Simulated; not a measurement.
**A bilayer of two GaSb sheets of the honeycomb type: slide and spacing of two sheets**

Aim: map the energy of a bilayer of two GaSb sheets of the honeycomb type (4 atoms in the cell) over two coordinates, and find its wells, ridges and stiffness.

Program: an electronic-structure code. Level of theory: DFT PBE+D3(BJ), scalar-relativistic, plane waves, PAW. These are calculated values, not measurements.

### Step 1. The starting structure

The structure is trigonal, space group P3m1 (No. 156). Conventional cell: a = 4.349 Å, b = 4.349 Å, c = 18.910 Å, α = 90.00°, β = 90.00°, γ = 120.00°. Ga (site symmetry 3m) is surrounded by 3 Sb at 2.61 Å. Around Sb (site symmetry 3m) lie 3 Ga at 2.61 Å.

Structure file:

```cif
data_structure
_symmetry_space_group_name_H-M 'P3m1'
_symmetry_Int_Tables_number 156
_cell_length_a 4.3492
_cell_length_b 4.3492
_cell_length_c 18.9103
_cell_angle_alpha 90.000
_cell_angle_beta 90.000
_cell_angle_gamma 120.000
_cell_volume 309.77
loop_
_atom_site_label
_atom_site_type_symbol
_atom_site_symmetry_multiplicity
_atom_site_Wyckoff_symbol
_atom_site_fract_x
_atom_site_fract_y
_atom_site_fract_z
_atom_site_occupancy
Ga1 Ga 1 b 0.33333 0.66667 0.27525 1
Sb1 Sb 1 c 0.66667 0.33333 0.23797 1
Ga2 Ga 1 a 0.00000 0.00000 0.49763 1
Sb2 Sb 1 b 0.33333 0.66667 0.46034 1
```

This is the geometry at the first point of the grid.

### Step 2. Setting up the map

Atoms count from 1 in the order of the input.

The upper layer of a bilayer is slid along a line and lifted, both layers rigid.

The axes are (1) slide of the upper layer along the first surface vector, from Sb4 above Ga1: 6 values from 0.00 to 3.62 Å, periodic; (2) distance between the facing planes of atoms: 6 values from 3.50 to 5.30 Å.

Nothing else is relaxed. Energies count from the two layers apart. Points are written as (first, second).

Below, 6 of the grid's runs; all are launched alike.

### Step 3. Grid point (2.17 Å, 3.50 Å)

The cell repeats along c, and a dipole correction in the vacuum removes the field between the copies.

Contents of input.yaml:

```yaml
crystal:
  lattice:
    - [4.3491655765, 0.0, 0.0]
    - [-2.1745827882, 3.7664878745, 0.0]
    - [0.0, 0.0, 18.910290391]
  atoms:
    - { symbol: Ga, position: [0.3333333333, 0.6666666667, 0.2752546411] }
    - { symbol: Sb, position: [0.6666666667, 0.3333333333, 0.2379656741] }
    - { symbol: Ga, position: [0.5, 1.0, 0.4976280214] }
    - { symbol: Sb, position: [0.8333333333, 0.6666666667, 0.4603390543] }
basis:
  ecutwfc: 420
kpoints:
  mp_grid: { grid: [6, 6, 1] }
hamiltonian:
  xc: pbe
  pseudopotentials: { kind: paw, paw: { folder: soft_1 } }
  dispersion: d3bj
scf:
  occupations: { method: gaussian, width: 0.05 }
output:
  forces: true
  eigenvalues: true
efield:
  axis: 3
  dipole_correction: true
  ramp_width: 0.04
```

The run is started by

```
$ dft run input.yaml --threads 1 --pin off --max-ram 3072MiB --backend cpu --events-out ev --progress --plain --runs-dir out
```

The program printed, shortened:

```text
Warning: RAYON_NUM_THREADS=1 ignored (pool sized by the plan → 1); use --threads N
[...]
Pseudopotentials: kind: paw
Pseudopotential: Ga, paw, valence charge 13, recommended cutoff 420 eV (normal), <dir>
Pseudopotential: Sb, paw, valence charge 15, recommended cutoff 420 eV (normal), <dir>
Functional definition: PBE
[...]
Crystal: 4 atoms, lattice volume = 309.771 Å³
Basis set: ecut = 420 eV, 6069 PW (Γ), exchange–correlation on 60×60×256 points (8 copies of the dense FFT grid, shifted against one another)
Bands: 34, of which v1, the nominal top of the filled ones, is band 28 counted from 1 (27 counted from 0)
Symmetry: 2 space group operations
Space group: Cm (ITA 8), of the structure as read, at distance tolerance 6.8e-5 Å
k-points: 13 of 36 (time reversal used)
[...]
SCF iter   1: F=—  HF=-20535.305519 eV  |F-HF|=—  |Δ(HF+E_count)|=         —  Δρ=1.67e-2  dr2=1.13e0  ethr=2.02e-3  p=-0.000 e·Å  D=-4.75e-9 V/Å  ΔV_dip=0.00 eV  dr2_dipole=9.78e-2  V_vac-E_F(+/−)=5.37/5.37 eV  ⟨swp⟩=1.0  Hψ=2479  notcnv=0
[...]
SCF iter   9: F=-20535.093312 eV  HF=-20535.093312 eV  |F-HF|=6.63e-9  |Δ(HF+E_count)|=   3.05e-9  Δρ=4.67e-6  dr2=5.07e-8  ethr=1.79e-10  p=0.076 e·Å  D=4.45e-2 V/Å  ΔV_dip=-0.84 eV  dr2_dipole=3.32e-9  V_vac-E_F(+/−)=4.04/4.88 eV  ⟨swp⟩=13.7  Hψ=2454  notcnv=0
[...]
SCF converged after 9 iterations
Free energy (F): -20535.093312 eV
[...]
E sigma→0 (E₀):  -20535.093312 eV
Fermi energy:    0.036546 eV
Dipole field:    D = 0.044565 V/Å  (p = 0.076292 e·Å, saw-weighted, corrected)
Work function:   Φ+ = 4.0391 eV   Φ− = 4.8819 eV
Levels:          The Fermi level and band energies are counted from a zero that moves with the ramp; work functions are not
[...]
--- Forces (eV/Å), atoms counted from 1 ---
  atom   1  Ga     0.00000000     0.05756507     0.13279460
  atom   2  Sb    -0.00000000    -0.12913665    -0.06434576
  atom   3  Ga    -0.00000000    -0.04786115     0.05161488
  atom   4  Sb     0.00000000     0.11943983    -0.12011341
[...]
--- Band table (eV; the first three rows and the last of 13) ---
[...]
```

Run time: 13 s. Hardware: 1 thread of Arm Neoverse V2, shared host; peak memory 0.47 GiB.

This gives gap on the mesh 0.44 eV (a mesh can miss band crossings, so it may be none); dipole along +c 0.076 e·Å per cell.

Energy on the map's scale: −236 mJ/m².

### Step 4. The run at (2.17 Å, 4.02 Å)

Edit input.yaml of step 3 so:

```diff
@@ -8,4 +8,4 @@
     - { symbol: Sb, position: [0.6666666667, 0.3333333333, 0.2379656741] }
-    - { symbol: Ga, position: [0.5, 1.0, 0.4976280214] }
-    - { symbol: Sb, position: [0.8333333333, 0.6666666667, 0.4603390543] }
+    - { symbol: Ga, position: [0.5, 1.0, 0.5251262771] }
+    - { symbol: Sb, position: [0.8333333333, 0.6666666667, 0.48783731] }
 basis:
```

The run is started by

```
$ dft run input.yaml --threads 1 --pin off --max-ram 3072MiB --backend cpu --events-out ev --progress --plain --runs-dir out
```

The program printed, shortened:

```text
[...]
SCF converged after 10 iterations
Free energy (F): -20535.043529 eV
[...]
E sigma→0 (E₀):  -20535.043529 eV
Fermi energy:    0.057795 eV
Dipole field:    D = 0.049546 V/Å  (p = 0.084817 e·Å, saw-weighted, corrected)
Work function:   Φ+ = 3.9548 eV   Φ− = 4.8917 eV
Levels:          The Fermi level and band energies are counted from a zero that moves with the ramp; work functions are not
[...]
--- Forces (eV/Å), atoms counted from 1 ---
  atom   1  Ga     0.00000000     0.01865629     0.09343864
  atom   2  Sb    -0.00000000    -0.04354844     0.01592508
  atom   3  Ga    -0.00000000    -0.01513843     0.00245626
  atom   4  Sb     0.00000000     0.04003098    -0.11184882
[...]
--- Band table (eV; the first three rows and the last of 13) ---
[...]
```

It took 14 s on 1 thread of Arm Neoverse V2, shared host; peak memory 0.46 GiB.

From the log: gap on the mesh 0.48 eV (a mesh can miss band crossings, so it may be none); dipole along +c 0.085 e·Å per cell.

On the map this point reads −187 mJ/m².

### Step 5. Grid point (2.17 Å, 4.70 Å)

Edit input.yaml of step 4 so:

```diff
@@ -8,4 +8,4 @@
     - { symbol: Sb, position: [0.6666666667, 0.3333333333, 0.2379656741] }
-    - { symbol: Ga, position: [0.5, 1.0, 0.5251262771] }
-    - { symbol: Sb, position: [0.8333333333, 0.6666666667, 0.48783731] }
+    - { symbol: Ga, position: [0.5, 1.0, 0.5610855345] }
+    - { symbol: Sb, position: [0.8333333333, 0.6666666667, 0.5237965674] }
 basis:
```

The run is started by

```
$ dft run input.yaml --threads 1 --pin off --max-ram 3072MiB --backend cpu --events-out ev --progress --plain --runs-dir out
```

The program printed, shortened:

```text
Warning: RAYON_NUM_THREADS=1 ignored (pool sized by the plan → 1); use --threads N
[...]
[... 4 set-up lines as earlier in the session ...]
[...]
Crystal: 4 atoms, lattice volume = 309.771 Å³
Basis set: ecut = 420 eV, 6069 PW (Γ), exchange–correlation on 60×60×256 points (8 copies of the dense FFT grid, shifted against one another)
Bands: 34, of which v1, the nominal top of the filled ones, is band 28 counted from 1 (27 counted from 0)
[... 2 set-up lines as earlier in the session ...]
k-points: 13 of 36 (time reversal used)
[...]
SCF iter   1: F=—  HF=-20535.209646 eV  |F-HF|=—  |Δ(HF+E_count)|=         —  Δρ=1.69e-2  dr2=1.15e0  ethr=2.05e-3  p=-0.000 e·Å  D=-6.21e-7 V/Å  ΔV_dip=0.00 eV  dr2_dipole=7.02e-2  V_vac-E_F(+/−)=5.43/5.43 eV  ⟨swp⟩=1.0  Hψ=2464  notcnv=0
[...]
SCF iter  10: F=-20534.974845 eV  HF=-20534.974845 eV  |F-HF|=4.02e-8  |Δ(HF+E_count)|=   4.12e-7  Δρ=4.04e-6  dr2=3.97e-8  ethr=1.79e-10  p=0.089 e·Å  D=5.22e-2 V/Å  ΔV_dip=-0.99 eV  dr2_dipole=8.52e-10  V_vac-E_F(+/−)=3.92/4.91 eV  ⟨swp⟩=13.0  Hψ=2399  notcnv=0
[...]
SCF converged after 10 iterations
Free energy (F): -20534.974845 eV
[...]
E sigma→0 (E₀):  -20534.974845 eV
Fermi energy:    0.062710 eV
Dipole field:    D = 0.052191 V/Å  (p = 0.089346 e·Å, saw-weighted, corrected)
Work function:   Φ+ = 3.9188 eV   Φ− = 4.9058 eV
Levels:          The Fermi level and band energies are counted from a zero that moves with the ramp; work functions are not
[...]
--- Forces (eV/Å), atoms counted from 1 ---
  atom   1  Ga     0.00000000     0.00399675     0.05915131
  atom   2  Sb    -0.00000000    -0.00865651     0.02669426
  atom   3  Ga    -0.00000000    -0.00263991    -0.00893150
  atom   4  Sb     0.00000000     0.00730005    -0.07696001
[...]
--- Band table (eV; the first three rows and the last of 13) ---
[...]
```

Wall time 14 s (1 thread of Arm Neoverse V2, shared host); peak memory 0.47 GiB.

This gives gap on the mesh 0.45 eV (a mesh can miss band crossings, so it may be none); dipole along +c 0.089 e·Å per cell.

On the map this point reads −120 mJ/m².

### Step 6. The run at (2.17 Å, 3.77 Å)

Edit input.yaml of step 5 so:

```diff
@@ -8,4 +8,4 @@
     - { symbol: Sb, position: [0.6666666667, 0.3333333333, 0.2379656741] }
-    - { symbol: Ga, position: [0.5, 1.0, 0.5610855345] }
-    - { symbol: Sb, position: [0.8333333333, 0.6666666667, 0.5237965674] }
+    - { symbol: Ga, position: [0.5, 1.0, 0.5119059618] }
+    - { symbol: Sb, position: [0.8333333333, 0.6666666667, 0.4746169948] }
 basis:
```

The run is started by

```
$ dft run input.yaml --threads 1 --pin off --max-ram 3072MiB --backend cpu --events-out ev --progress --plain --runs-dir out
```

The program printed, shortened:

```text
[...]
SCF converged after 10 iterations
Free energy (F): -20535.070017 eV
[...]
E sigma→0 (E₀):  -20535.070017 eV
Fermi energy:    0.065508 eV
Dipole field:    D = 0.047622 V/Å  (p = 0.081525 e·Å, saw-weighted, corrected)
Work function:   Φ+ = 3.9714 eV   Φ− = 4.8719 eV
Levels:          The Fermi level and band energies are counted from a zero that moves with the ramp; work functions are not
[...]
--- Forces (eV/Å), atoms counted from 1 ---
  atom   1  Ga     0.00000000     0.03254842     0.10935531
  atom   2  Sb    -0.00000000    -0.07537854    -0.00945621
  atom   3  Ga    -0.00000000    -0.02703885     0.01899719
  atom   4  Sb     0.00000000     0.06987241    -0.11889530
[...]
--- Band table (eV; the first three rows and the last of 13) ---
[...]
```

Run time: 14 s. Hardware: 1 thread of Arm Neoverse V2, shared host; peak memory 0.47 GiB.

Read from this run: gap on the mesh 0.49 eV (a mesh can miss band crossings, so it may be none); dipole along +c 0.082 e·Å per cell.

That is −213 mJ/m² from the zero.

### Step 7. Grid point (2.17 Å, 4.30 Å)

Edit input.yaml of step 6 so:

```diff
@@ -8,4 +8,4 @@
     - { symbol: Sb, position: [0.6666666667, 0.3333333333, 0.2379656741] }
-    - { symbol: Ga, position: [0.5, 1.0, 0.5119059618] }
-    - { symbol: Sb, position: [0.8333333333, 0.6666666667, 0.4746169948] }
+    - { symbol: Ga, position: [0.5, 1.0, 0.5399330301] }
+    - { symbol: Sb, position: [0.8333333333, 0.6666666667, 0.502644063] }
 basis:
```

The run is started by

```
$ dft run input.yaml --threads 1 --pin off --max-ram 3072MiB --backend cpu --events-out ev --progress --plain --runs-dir out
```

The program printed, shortened:

```text
[...]
SCF converged after 10 iterations
Free energy (F): -20535.013250 eV
[...]
E sigma→0 (E₀):  -20535.013250 eV
Fermi energy:    0.057984 eV
Dipole field:    D = 0.050993 V/Å  (p = 0.087295 e·Å, saw-weighted, corrected)
Work function:   Φ+ = 3.9370 eV   Φ− = 4.9013 eV
Levels:          The Fermi level and band energies are counted from a zero that moves with the ramp; work functions are not
[...]
--- Forces (eV/Å), atoms counted from 1 ---
  atom   1  Ga     0.00000000     0.00992222     0.07813489
  atom   2  Sb    -0.00000000    -0.02275965     0.02679562
  atom   3  Ga    -0.00000000    -0.00757606    -0.00616692
  atom   4  Sb     0.00000000     0.02041328    -0.09881669
[...]
--- Band table (eV; the first three rows and the last of 13) ---
[...]
```

It took 14 s on 1 thread of Arm Neoverse V2, shared host; peak memory 0.46 GiB.

This gives gap on the mesh 0.47 eV (a mesh can miss band crossings, so it may be none); dipole along +c 0.087 e·Å per cell.

On the map this point reads −158 mJ/m².

### Step 8. Point (2.17 Å, 5.30 Å)

Edit input.yaml of step 7 so:

```diff
@@ -8,4 +8,4 @@
     - { symbol: Sb, position: [0.6666666667, 0.3333333333, 0.2379656741] }
-    - { symbol: Ga, position: [0.5, 1.0, 0.5399330301] }
-    - { symbol: Sb, position: [0.8333333333, 0.6666666667, 0.502644063] }
+    - { symbol: Ga, position: [0.5, 1.0, 0.592814291] }
+    - { symbol: Sb, position: [0.8333333333, 0.6666666667, 0.555525324] }
 basis:
```

The run is started by

```
$ dft run input.yaml --threads 1 --pin off --max-ram 3072MiB --backend cpu --events-out ev --progress --plain --runs-dir out
```

The program printed, shortened:

```text
Warning: RAYON_NUM_THREADS=1 ignored (pool sized by the plan → 1); use --threads N
[...]
[... 4 set-up lines as earlier in the session ...]
[...]
Crystal: 4 atoms, lattice volume = 309.771 Å³
Basis set: ecut = 420 eV, 6069 PW (Γ), exchange–correlation on 60×60×256 points (8 copies of the dense FFT grid, shifted against one another)
Bands: 34, of which v1, the nominal top of the filled ones, is band 28 counted from 1 (27 counted from 0)
[... 2 set-up lines as earlier in the session ...]
k-points: 13 of 36 (time reversal used)
[...]
SCF iter   1: F=—  HF=-20535.173715 eV  |F-HF|=—  |Δ(HF+E_count)|=         —  Δρ=1.69e-2  dr2=1.16e0  ethr=2.06e-3  p=-0.000 e·Å  D=-1.19e-6 V/Å  ΔV_dip=0.00 eV  dr2_dipole=6.55e-2  V_vac-E_F(+/−)=5.44/5.44 eV  ⟨swp⟩=1.0  Hψ=2460  notcnv=0
[...]
SCF iter  10: F=-20534.932819 eV  HF=-20534.932819 eV  |F-HF|=8.85e-8  |Δ(HF+E_count)|=   8.54e-7  Δρ=5.92e-6  dr2=7.47e-8  ethr=1.79e-10  p=0.091 e·Å  D=5.30e-2 V/Å  ΔV_dip=-1.00 eV  dr2_dipole=1.42e-9  V_vac-E_F(+/−)=3.91/4.91 eV  ⟨swp⟩=11.8  Hψ=2504  notcnv=0
[...]
SCF converged after 10 iterations
Free energy (F): -20534.932819 eV
[...]
E sigma→0 (E₀):  -20534.932819 eV
Fermi energy:    0.066237 eV
Dipole field:    D = 0.052997 V/Å  (p = 0.090726 e·Å, saw-weighted, corrected)
Work function:   Φ+ = 3.9074 eV   Φ− = 4.9096 eV
Levels:          The Fermi level and band energies are counted from a zero that moves with the ramp; work functions are not
[...]
--- Forces (eV/Å), atoms counted from 1 ---
  atom   1  Ga     0.00000000     0.00100427     0.03807219
  atom   2  Sb    -0.00000000    -0.00190729     0.01733900
  atom   3  Ga    -0.00000000    -0.00045891    -0.00592724
  atom   4  Sb     0.00000000     0.00136085    -0.04952317
[...]
--- Band table (eV; the first three rows and the last of 13) ---
[...]
```

Run time: 15 s. Hardware: 1 thread of Arm Neoverse V2, shared host; peak memory 0.47 GiB.

From the log: gap on the mesh 0.44 eV (a mesh can miss band crossings, so it may be none); dipole along +c 0.091 e·Å per cell.

On the map this point reads −79 mJ/m².

### Step 9. Energy over the grid

24 points were computed, 12 more follow by symmetry. Energies in mJ/m², from the two layers apart:

```tsv
distance between the facing planes of atoms (Å) ↓, slide of the upper layer along the first surface vector, from Sb4 above Ga1 (Å) →	0.00	0.72	1.45	2.17	2.90	3.62
5.30	−83	−82	−80	−79	−80	−82
4.70	−135	−132	−124	−120	−124	−132
4.30	−194	−185	−167	−158	−167	−185
4.02	−253	−238	−205	−187	−205	−238
3.77	−322	−297	−243	−213	−243	−297
3.50	−412	−374	−288	−236	−288	−374
```

Geometry at the lowest point:

```xyz
4
Lattice="4.349 0.000 0.000 -2.175 3.766 0.000 0.000 0.000 18.910" Properties=species:S:1:pos:R:3 pbc="T T T"
Ga    0.000    2.511    5.205
Sb    2.175    1.256    4.500
Ga   -2.175    3.767    9.410
Sb    0.000    2.511    8.705
```

The dipole moment (e·Å) at each point:

| distance between the facing planes of atoms (Å) ↓, slide of the upper layer along the first surface vector, from Sb4 above Ga1 (Å) → | 0.00 | 0.72 | 1.45 | 2.17 | 2.90 | 3.62 |
| --- | --- | --- | --- | --- | --- | --- |
| 5.30 | 0.095 | 0.094 | 0.092 | 0.091 | 0.092 | 0.094 |
| 4.70 | 0.101 | 0.098 | 0.092 | 0.089 | 0.092 | 0.098 |
| 4.30 | 0.106 | 0.102 | 0.093 | 0.087 | 0.093 | 0.102 |
| 4.02 | 0.111 | 0.105 | 0.093 | 0.085 | 0.093 | 0.105 |
| 3.77 | 0.114 | 0.107 | 0.092 | 0.082 | 0.092 | 0.107 |
| 3.50 | 0.117 | 0.109 | 0.090 | 0.076 | 0.090 | 0.109 |

### Step 10. Outcome

```
              quantity                                                                              value
          lowest point                                                       (0.00 Å, 3.50 Å), −412 mJ/m²
highest computed point                                       (2.17 Å, 5.30 Å), 333 mJ/m² above the lowest
   dipole moment (e·Å)  0.076 at (2.17 Å, 3.50 Å) to 0.117 at (0.00 Å, 3.50 Å); 0.117 at the lowest point
   time for all points                                                   6.4 min on 1 thread, shared host
```

What this shows: The lowest computed point is at (0.00 Å, 3.50 Å), −412 mJ/m² from the two layers apart. It lies at the edge of the scanned range, so the true minimum may lie outside. The grid is coarse, so the lowest point of the scanned range may lie between grid points; coordinates that were held can hide deeper minima. The highest computed point, (2.17 Å, 5.30 Å), lies 333 mJ/m² above the lowest. Spin-orbit coupling is left out, which matters for the bands of Sb.
